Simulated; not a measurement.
# MgS: the band gap up the ladder of functionals

One table from this session's results is given with a row withheld; the runs are named, their logs left out.

The runs shown are made with an electronic-structure code. PAW datasets, plane waves. No spin polarisation. The prototype was imposed, so other structures may be more stable.

## Starting point

The cell was relaxed beforehand with r2SCAN.

In-plane lattice: a = 4.077 Å, b = 4.077 Å, γ = 120.0°; thickness between the outer nuclei 0.00 Å. Around Mg lie 3 S at 2.35 Å; around S lie 3 Mg at 2.35 Å.

The structure in full:

```xyz
2
Lattice="4.0769 0.0000 0.0000 -2.0385 3.5307 0.0000 0.0000 0.0000 24.6000" Properties=species:S:1:pos:R:3 pbc="T T F"
Mg    0.0000    2.3538    8.2001
S     2.0385    1.1769    8.1999
```
Two periodic directions, a and b.

The first run:

Input file input.yaml:

```yaml
crystal:
  lattice:
    - [4.0769098804, 0.0, 0.0]
    - [-2.0384549402, 3.5307075254, 0.0]
    - [0.0, 0.0, 24.6]
  atoms:
    - { symbol: Mg, position: [0.3333333333, 0.6666666667, 0.33333821] }
    - { symbol: S, position: [0.6666666667, 0.3333333333, 0.3333284566] }
  periodic: [true, true, false]
kpoints:
  mp_grid: { grid: [12, 12, 1] }
  band_path:
    path:
      - [0, 0, 0]
      - [0.5, 0, 0]
      - [0.3333333333333, 0.3333333333333, 0]
      - [0, 0, 0]
    npoints: 10
hamiltonian:
  xc: pbe
scf:
  occupations: { method: fermi_dirac, width: 0.02 }
  n_extra_bands: 4
output:
  forces: true
  stress: true
  eigenvalues: true
  write_density: true
  write_potential: true
  elf: true
  volumetric_format: npy
```

Command:

```bash
$ dft run input.yaml --threads 2 --pin off --max-ram 20275MiB --backend cpu --events-out ev --progress --plain --runs-dir out
```

Steps of the session up to this table: Band structure with PBE; r2SCAN at the same geometry; Single point with HSE06; Single point with PBE0; LDA; Hartree-Fock; r2SCAN0 at the same geometry.

One of the session's tables, all rows but one given; the rest of the session is left out.

| level | gap (eV) |
| --- | --- |
| PBE | 3.43 |
| r2SCAN | 4.11 |
| HSE06 | 4.48 |
| PBE0 | ? |
| LDA | 3.23 |
| Hartree-Fock | 9.47 |
| r2SCAN0 | 5.59 |

Estimate the missing values for PBE0.

As computed: gap (eV): 5.21. In the column «gap (eV)» it lies between HSE06 (4.48) and r2SCAN0 (5.59).

Meshes: PBE 12×12×1, r2SCAN 12×12×1, HSE06 6×6×1, PBE0 6×6×1, LDA 12×12×1, Hartree-Fock 6×6×1, r2SCAN0 6×6×1

What this shows: LDA gives the least gap, 3.23 eV, and Hartree-Fock the largest, 9.47 eV. PBE reaches 77 % of the HSE06 value, and r2SCAN 92 %. PBE0 lies 0.72 eV above HSE06, which differs from it by screening the long-range exchange.

To keep in mind: Warnings in the runs' records: structure snapped to symmetry, stress exchange threshold loose, stress scf threshold loose.

Time and hardware: 7 timed runs behind this (inputs of 2 atoms) took 3.3 to 48 s of wall time each (median 33 s), on 2 threads of AMD EPYC 7R13 (Zen 3), plus one NVIDIA H100 GPU for 4 of the runs. For example: LDA single point, 3.3 s on 2 threads; PBE band structure, 5 s on 2 threads; r2SCAN single point, 8.5 s on 2 threads; PBE0 single point, 33 s on one NVIDIA H100 GPU, with 2 threads; HSE06 single point, 33 s on one NVIDIA H100 GPU, with 2 threads; r2SCAN0 single point, 38 s on one NVIDIA H100 GPU, with 2 threads. This isn't a like-for-like benchmark. The hosts were shared with other jobs. The program was a development build.
